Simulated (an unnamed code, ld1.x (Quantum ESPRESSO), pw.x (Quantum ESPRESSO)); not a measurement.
**Equation-of-state test of one TM potential (hafnium)**

| Item | Value |
| --- | --- |
| Element | Hf |
| Generator | ld1.x (Quantum ESPRESSO) 7.5 |
| Type | norm-conserving Troullier–Martins (Kleinman–Bylander form) |
| Functional | PBE |
| Relativity | scalar-relativistic |
| Frozen core | [Xe] 4f14 |
| Valence charge | 4 |
| Reference configuration | 5d2 6s2 6p0 |
| Partial waves | 6s (bound): rc 2.25 bohr; 5d (bound): rc 2.70 bohr; 6p (bound, empty): rc 3.85 bohr |
| Local potential | the p channel |
| Core correction | a·sin(br)/r model core, default radius (core density twice the valence density) |

Atomic tests: cutoffs needed: 21 Ry and 30 Ry (the cutoffs (Ry, on a coarse ladder) from which the occupation-weighted sum of valence levels, in a spherical-Bessel basis at the reference potential, stays within 10 and 1 mRy of its value at 400 Ry); ghost test: no extra level below or beside the all-electron valence levels (s, d, p, f tested) (spherical-Bessel basis up to 400 Ry, 20 bohr box); largest excitation error: -356 meV (all-electron minus pseudo) for 5d1 6s0 6p0, out of 7 test configurations.

Crystal test: sc Hf in pw.x 7.5, no spin, 11³ k-points, Fermi–Dirac smearing 0.01 Ry, cutoffs 50/200 Ry. The reference is all-electron LAPW (unnamed code) with the same functional, mesh and smearing; V0 and B0 come from Birch–Murnaghan fits to the pressures at five volumes. Errors are pseudo minus all-electron; Δ is the rms difference of the E(V) curves that follow from these fits, minima aligned, over ±6 % about the mean V0. Mesh and smearing are coarse, so the numbers serve the comparison and aren't converged zero-temperature values; the lattice is a test structure that the element need not adopt.

| V (Å³/atom) | P all-electron (GPa) | P pseudo (GPa) |
| --- | --- | --- |
| 23.742 | 3.69 | 13.10 |
| 24.367 | 1.59 | 10.12 |
| 24.992 | -0.29 | 7.46 |
| 25.617 | -1.98 | 5.08 |
| 26.242 | -3.49 | 2.94 |

All-electron: a0 = 2.920 Å (V0 = 24.89 Å³/atom), B0 = 72.2 GPa.

Pseudopotential: mean pressure error (GPa): +7.83. The pressure does not cross zero within the volumes sampled, so no fit is given. The largest radius (3.85 bohr) exceeds half the bond length (2.76 bohr), so the spheres overlap, which is one possible source of error among others. This is a poor potential for the solid.

Task: At the middle volume, how do free energy and pressure move when the wave cutoff is lowered (ecutrho kept at four times it)?

Result:

```json
{"cutoff (Ry)": "22", "shift of F (meV/atom)": "+65.7", "shift of P (GPa)": "-2.04"}
{"cutoff (Ry)": "30", "shift of F (meV/atom)": "+6.7", "shift of P (GPa)": "-0.06"}
{"cutoff (Ry)": "40", "shift of F (meV/atom)": "+3.6", "shift of P (GPa)": "-0.06"}
```

Input at the middle volume:

```
&control
  calculation='scf', prefix='x', pseudo_dir='./', outdir='./tmp', tstress=.true., disk_io='none'
/
&system
  ibrav=0, nat=1, ntyp=1, ecutwfc=50, ecutrho=200, nbnd=9,
  occupations='smearing', smearing='fd', degauss=0.01
/
&electrons
  conv_thr=1e-09, mixing_beta=0.4, electron_maxstep=70
/
ATOMIC_SPECIES
Hf 1.0 Hf.UPF
CELL_PARAMETERS angstrom
  2.92370581 0.00000000 0.00000000
  0.00000000 2.92370581 0.00000000
  0.00000000 0.00000000 2.92370581
ATOMIC_POSITIONS crystal
Hf 0.0000 0.0000 0.0000
K_POINTS automatic
11 11 11 0 0 0
```

```bash
pw.x < Hf.scf.in > Hf.scf.out
```

Lines of the output:

```
Message from routine setup:
     using ibrav=0 with symmetry is DISCOURAGED, use correct ibrav instead
     lattice parameter (alat)  =       5.5250  a.u.
     unit-cell volume          =     168.6544 (a.u.)^3
     number of electrons       =         4.00
     number of Kohn-Sham states=            9
     kinetic-energy cutoff     =      50.0000  Ry
     charge density cutoff     =     200.0000  Ry
     scf convergence threshold =      1.0E-09
     Exchange-correlation= PBE
     number of k points=    56  Fermi-Dirac smearing, width (Ry)=  0.0100
     iteration #  1     ecut=    50.00 Ry     beta= 0.40
     total energy              =     -10.37215011 Ry
     estimated scf accuracy    <       0.00442034 Ry
     iteration #  2     ecut=    50.00 Ry     beta= 0.40
     total energy              =     -10.37231914 Ry
     estimated scf accuracy    <       0.00120374 Ry
     iteration #  3     ecut=    50.00 Ry     beta= 0.40
     total energy              =     -10.37242476 Ry
     estimated scf accuracy    <       0.00007244 Ry
     iteration #  4     ecut=    50.00 Ry     beta= 0.40
     total energy              =     -10.37242771 Ry
     estimated scf accuracy    <       0.00000023 Ry
     iteration #  5     ecut=    50.00 Ry     beta= 0.40
     total energy              =     -10.37242774 Ry
     estimated scf accuracy    <       0.00000003 Ry
     iteration #  6     ecut=    50.00 Ry     beta= 0.40
     total energy              =     -10.37242774 Ry
     estimated scf accuracy    <          2.7E-09 Ry
     iteration #  7     ecut=    50.00 Ry     beta= 0.40
     the Fermi energy is     7.5555 ev
!    total energy              =     -10.37242774 Ry
     estimated scf accuracy    <          1.1E-10 Ry
     smearing contrib. (-TS)   =      -0.00770020 Ry
     The total energy is F=E-TS. E is the sum of the following terms:
     one-electron contribution =       4.87610380 Ry
     hartree contribution      =       0.06264313 Ry
     xc contribution           =      -7.08687116 Ry
     ewald contribution        =      -8.21660332 Ry
     convergence has been achieved in   7 iterations
          total   stress  (Ry/bohr**3)                   (kbar)     P=       74.59
     Message from routine punch:
     Nothing written, as per user request (disk_io='none')
```

The run at the middle volume (56 k-points, 7 iterations) took about 2.7 s on one core of a shared host (Neoverse-V2, 32 threads, 247 GiB, load 28).
